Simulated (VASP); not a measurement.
# Si4HO8 (a cell with a defect) in VASP: further runs, part 3 of 3

VASP 6.6.1. Earlier steps stand in the parts before.

**4. Single point, PBE+D3(BJ)**

The input, INCAR:

```
PREC = Accurate
ENCUT = 450
EDIFF = 1E-6
ISMEAR = 0
SIGMA = 0.02
LREAL = False
LASPH = True
NELM = 60
ALGO = Fast
ISIF = 2
LWAVE = False
LCHARG = True
GGA = PE
IVDW = 12
LELF = True
LVHAR = True
```

The input, KPOINTS:

```
Automatic mesh
0
Gamma
  2 2 2
```

The input, POSCAR:

```
Si4HO8
1.0
    7.4000000000      0.0000000000      0.0000000000
    0.0000000000      7.4000000000      0.0000000000
    0.0000000000      0.0000000000      7.4000000000
Si O H
8 16 2
Direct
    0.0000000000      0.0000000000      0.0000000000
    0.0000000000      0.5000000000      0.5000000000
    0.5000000000      0.5000000000      0.0000000000
    0.5000000000      0.0000000000      0.5000000000
    0.7500000000      0.2500000000      0.7500000000
    0.2500000000      0.2500000000      0.2500000000
    0.2500000000      0.7500000000      0.7500000000
    0.7500000000      0.7500000000      0.2500000000
    0.1250000000      0.1250000000      0.1250000000
    0.8750000000      0.3750000000      0.6250000000
    0.3750000000      0.6250000000      0.8750000000
    0.6250000000      0.8750000000      0.3750000000
    0.3750000000      0.8750000000      0.6250000000
    0.8750000000      0.6250000000      0.3750000000
    0.6250000000      0.3750000000      0.8750000000
    0.1250000000      0.6250000000      0.6250000000
    0.8750000000      0.8750000000      0.1250000000
    0.3750000000      0.1250000000      0.3750000000
    0.3750000000      0.3750000000      0.1250000000
    0.8750000000      0.1250000000      0.8750000000
    0.6250000000      0.1250000000      0.6250000000
    0.1250000000      0.8750000000      0.8750000000
    0.1250000000      0.3750000000      0.3750000000
    0.6250000000      0.6250000000      0.1250000000
    0.4243243200      0.5000000000      0.5000000000
    0.5756756800      0.5000000000      0.5000000000
```

Potentials or basis: VASP PAW PBE potentials, release 64 (Si, O, H).

Started as:

```sh
cat potpaw_PBE.64/Si/POTCAR potpaw_PBE.64/O/POTCAR potpaw_PBE.64/H/POTCAR > POTCAR
mpirun -np 1 vasp_std > vasp.out
```

OUTCAR:

```text
PREC = Accurate
   ENCUT = 450
   EDIFF = 1E-6
   ISMEAR = 0
   LREAL = False
   LASPH = True
   NELM = 60
   ISIF = 2
   GGA = PE
   IVDW = 12
 IVDW          = 12

 ion  position               nearest neighbor table
   1  0.000  0.000  0.000-   9 1.60  17 1.60  20 1.60  22 1.60
   2  0.000  0.500  0.500-  10 1.60  14 1.60  16 1.60  23 1.60
   3  0.500  0.500  0.000-  11 1.60  15 1.60  19 1.60  24 1.60
   4  0.500  0.000  0.500-  12 1.60  13 1.60  18 1.60  21 1.60
   5  0.750  0.250  0.750-  10 1.60  15 1.60  20 1.60  21 1.60
   6  0.250  0.250  0.250-   9 1.60  18 1.60  19 1.60  23 1.60
   7  0.250  0.750  0.750-  11 1.60  13 1.60  16 1.60  22 1.60
   8  0.750  0.750  0.250-  12 1.60  14 1.60  17 1.60  24 1.60
   9  0.125  0.125  0.125-   1 1.60   6 1.60
  10  0.875  0.375  0.625-   2 1.60   5 1.60
  11  0.375  0.625  0.875-   3 1.60   7 1.60
  12  0.625  0.875  0.375-   4 1.60   8 1.60
  13  0.375  0.875  0.625-   4 1.60   7 1.60
  14  0.875  0.625  0.375-   2 1.60   8 1.60
[... 8 lines left out ...]
  23  0.125  0.375  0.375-   2 1.60   6 1.60
  24  0.625  0.625  0.125-   3 1.60   8 1.60
  25  0.424  0.500  0.500-
  26  0.576  0.500  0.500-

  LATTYP: Found a simple cubic cell.
 ALAT       =     7.4000000000

  Lattice vectors:

 A1 = (   7.4000000000,   0.0000000000,   0.0000000000)
 A2 = (   0.0000000000,   7.4000000000,   0.0000000000)
 A3 = (   0.0000000000,   0.0000000000,   7.4000000000)

Analysis of symmetry for initial positions (statically):
=====================================================================
 Subroutine PRICEL returns:
 Original cell was already a primitive cell.

 Routine SETGRP: Setting up the symmetry group for a
 simple cubic supercell.

 Subroutine GETGRP returns: Found  8 space group operations
 (whereof  8 operations were pure point group operations)
 out of a pool of 48 trial point group operations.

The static configuration has the point symmetry D_2d.

Analysis of symmetry for dynamics (positions and initial velocities):
[... 165 lines left out ...]
   GGA     = PE    functional components
   LHFCALC =     F    Hartree Fock is set to
   AEXX    =    0.0000 exact exchange contribution
   IVDW    =    12    specifies the selected vdW correction
   LEPSILON=     F    determine dielectric tensor
   LRPA    =     F    only Hartree local field effects (RPA)
 non-spin polarized calculation
 RMM-DIIS sequential band-by-band and
 Gauss-broadening in eV      SIGMA  =   0.02
  energy-cutoff  :      450.00
  volume of cell :      405.22
 maximum number of plane-waves:      8836
 NGX is ok and might be reduce to    54
   NGX = 25   NGY = 25   NGZ = 25

 number of electron     129.9999973 magnetization

 Free energy of the ion-electron system (eV)
  ---------------------------------------------------
  ext. energy  EPLUGINS =         0.00000000
  ---------------------------------------------------
  free energy    TOTEN  =      -195.05034780 eV

  energy without entropy =     -195.05034780  energy(sigma->0) =     -195.05034780

 E-fermi :  -0.5510     XC(G=0):  -7.6714

 val. band max:       -0.7258586324   @ k =   0.5000   0.5000   0.5000
 cond. band min:       5.0021826313   @ k =   0.0000   0.0000   0.0000
 fundamental gap:      5.7280412637
 Fermi energy:        -0.5509512092

 k-point     1 :       0.0000    0.0000    0.0000
  band No.  band energies     occupation
      1     -20.2255      2.00000
      2     -19.4202      2.00000
      3     -19.3653      2.00000
      4     -19.3637      2.00000
      5     -19.3637      2.00000
      6     -19.3436      2.00000
[... 469 lines left out ...]
     76       7.7815      0.00000
     77       8.0756      0.00000
 [bands above 77 left out]

------------------------ aborting loop because EDIFF is reached ----------------------------------------

 Edisp (eV)   -2.67048

 E8    (eV) :    -0.8639

  FORCE on cell =-STRESS in cart. coord.  units (eV):
  Direction    XX          YY          ZZ          XY          YZ          ZX
  --------------------------------------------------------------------------------------
  -------------------------------------------------------------------------------------
  Total       0.05712     5.43153     5.43153     0.00000     0.00000     0.00000
  in kB       0.22582    21.47521    21.47521     0.00000     0.00000     0.00000
  external pressure =       14.39 kB  Pullay stress =        0.00 kB

 VOLUME and BASIS-vectors are now :
 -----------------------------------------------------------------------------
  energy-cutoff  :      450.00
  volume of cell :      405.22
      direct lattice vectors                 reciprocal lattice vectors
     7.400000000  0.000000000  0.000000000     0.135135135  0.000000000  0.000000000
     0.000000000  7.400000000  0.000000000     0.000000000  0.135135135  0.000000000
     0.000000000  0.000000000  7.400000000     0.000000000  0.000000000  0.135135135

 POSITION                                       TOTAL-FORCE (eV/Angst)
 -----------------------------------------------------------------------------------
      0.00000      0.00000      0.00000        -0.000000      0.000000     -0.000000
      0.00000      3.70000      3.70000        -0.000000      0.000000     -0.000000
      3.70000      3.70000      0.00000        -0.000000      0.000000     -0.000000
      3.70000      0.00000      3.70000        -0.000000      0.000000     -0.000000
      5.55000      1.85000      5.55000        -0.168431     -0.067733      0.067733
      1.85000      1.85000      1.85000         0.168431     -0.067733     -0.067733
[... 18 lines left out ...]
      3.14000      3.70000      3.70000         4.681155      0.000000     -0.000000
      4.26000      3.70000      3.70000        -4.681155      0.000000     -0.000000
 -----------------------------------------------------------------------------------
    total drift:                               -0.000000      0.000000      0.000000

  FREE ENERGIE OF THE ION-ELECTRON SYSTEM (eV)
  ---------------------------------------------------
  free  energy   TOTEN  =      -197.7208250354 eV

  energy  without entropy=     -197.7208250354  energy(sigma->0) =     -197.72082504
```

Run time: 3 min. Hardware: 1 thread of AMD EPYC 9R45 (Zen 5), shared host; peak memory 0.42 GiB.

What came out:

* Free energy: -197.7208 eV
* Largest force: 4.681 eV/Å
* Band gap on the k mesh: 5.73 eV, indirect (least direct gap 5.76 eV)
* Dispersion energy per atom: -0.103 eV

Forces on the atoms (eV/Å):
```
Si   0.000  0.000  0.000
Si   0.000  0.000  0.000
Si   0.000  0.000  0.000
Si   0.000  0.000  0.000
Si  -0.168 -0.068  0.068
Si   0.168 -0.068 -0.068
Si   0.168  0.068  0.068
Si  -0.168  0.068 -0.068
O   -0.016  0.011  0.011
O    0.058  0.050 -0.050
O   -0.055  0.024  0.044
O    0.055  0.044 -0.024
O   -0.055  0.044  0.024
O    0.058 -0.050  0.050
O    0.055 -0.024  0.044
O   -0.058 -0.050 -0.050
O    0.016 -0.011  0.011
O   -0.055 -0.044 -0.024
O   -0.055 -0.024 -0.044
O    0.016  0.011 -0.011
O    0.055 -0.044  0.024
O   -0.016 -0.011 -0.011
O   -0.058  0.050  0.050
O    0.055  0.024 -0.044
H    4.681  0.000  0.000
H   -4.681  0.000  0.000
```

Levels at points of the mesh, in eV from the valence-band top:
| k point | band 61 | band 62 | band 63 | band 64 | band 65 | band 66 | band 67 | band 68 | band 69 | band 70 |
| --- | --- | --- | --- | --- | --- | --- | --- | --- | --- | --- |
| (0.00, 0.00, 0.00) | -0.69 | -0.69 | -0.04 | -0.04 | -0.03 | 5.73 | 6.33 | 8.19 | 8.19 | 8.30 |
| (0.50, 0.00, 0.00) | -0.47 | -0.45 | -0.45 | -0.37 | -0.37 | 5.78 | 6.87 | 7.17 | 8.61 | 8.62 |
| (0.00, 0.50, 0.00) | -0.48 | -0.43 | -0.42 | -0.39 | -0.38 | 6.38 | 6.42 | 6.86 | 8.60 | 8.67 |
| (0.50, 0.50, 0.00) | -0.75 | -0.29 | -0.29 | -0.26 | -0.25 | 6.01 | 7.22 | 7.27 | 7.83 | 7.90 |
| (0.00, 0.50, 0.50) | -0.75 | -0.31 | -0.31 | -0.24 | -0.24 | 6.40 | 7.20 | 7.20 | 7.30 | 7.80 |
| (0.50, 0.50, 0.50) | -1.00 | -0.05 | -0.05 | -0.03 | 0.00 | 6.07 | 7.57 | 7.57 | 7.69 | 8.01 |

Caveat: the k mesh is coarse (spacing up to 0.42 Å⁻¹), so the values aren't converged; the cutoff is under 1.25 times the usual one of these potentials, so pressure, stress and relaxed cells hold a basis-set (Pulay) error.
